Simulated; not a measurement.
Start of a relaxation of Al2BSb3:

```cif
data_structure
_symmetry_space_group_name_H-M 'I-4m2'
_symmetry_Int_Tables_number 119
_cell_length_a 3.9349
_cell_length_b 3.9349
_cell_length_c 16.6944
_cell_angle_alpha 90.000
_cell_angle_beta 90.000
_cell_angle_gamma 90.000
_cell_volume 258.49
loop_
_atom_site_label
_atom_site_type_symbol
_atom_site_symmetry_multiplicity
_atom_site_Wyckoff_symbol
_atom_site_fract_x
_atom_site_fract_y
_atom_site_fract_z
_atom_site_occupancy
Al1 Al 4 e 0.50000 0.50000 0.16667 1
B1 B 2 a 0.00000 0.00000 0.00000 1
Sb1 Sb 4 f 0.00000 0.50000 0.08333 1
Sb2 Sb 2 d 0.50000 0.00000 0.25000 1
```

These are results of DFT PBE, scalar-relativistic, plane waves, PAW, not measurements. Cutoff 420 eV, Gaussian smearing, Γ-centred meshes. Cell and atoms relax first on a coarse mesh and then on a converged one. In between, the cell is made exact in the group found at 0.06 Å. The steps can't lower the symmetry of their start. No spin polarisation.

A guess keeps its type if space group and coordination stay and the shape of the cell changes little (axis ratios within about 15 %, angles within 6°); the volume may change.

Task: Does it keep its structure type, or change into something else?

Result: It keeps its type. The symmetry stays I-4m2 (No. 119). The volume per atom grows by 20.7 %, from 21.5 to 26.0 Å³. The shortest distance goes from 2.41 Å (Al–Sb and B–Sb) to 2.42 Å (B–Sb). The ratio c/a of the conventional cell changes by a factor of 1.03. Counting neighbours within 15 % of an atom's shortest distance, the start has Al 4, B 4, Sb 4 and the end Al 4, B 4, Sb 4.

The last run used a 12×12×12 mesh for its 6-atom cell and Gaussian smearing of 0.01 eV. Spin–orbit coupling, which can matter for Sb, is left out. A structure relaxed within its symmetry needn't be a true minimum.

Wall times with 6 atoms in the input, where recorded: PBE single point, 13 s; PBE cell relaxation (2 runs), 1.8 to 8.1 min each. They ran on one thread of Arm Neoverse V1. Launch command: `dft run input.yaml --threads 1 --pin off --max-ram 2560MiB --backend cpu --events-out ev --progress --plain --runs-dir out`. The times give a sense of scale, and aren't a controlled comparison. The hosts were shared, and the program was a development build.
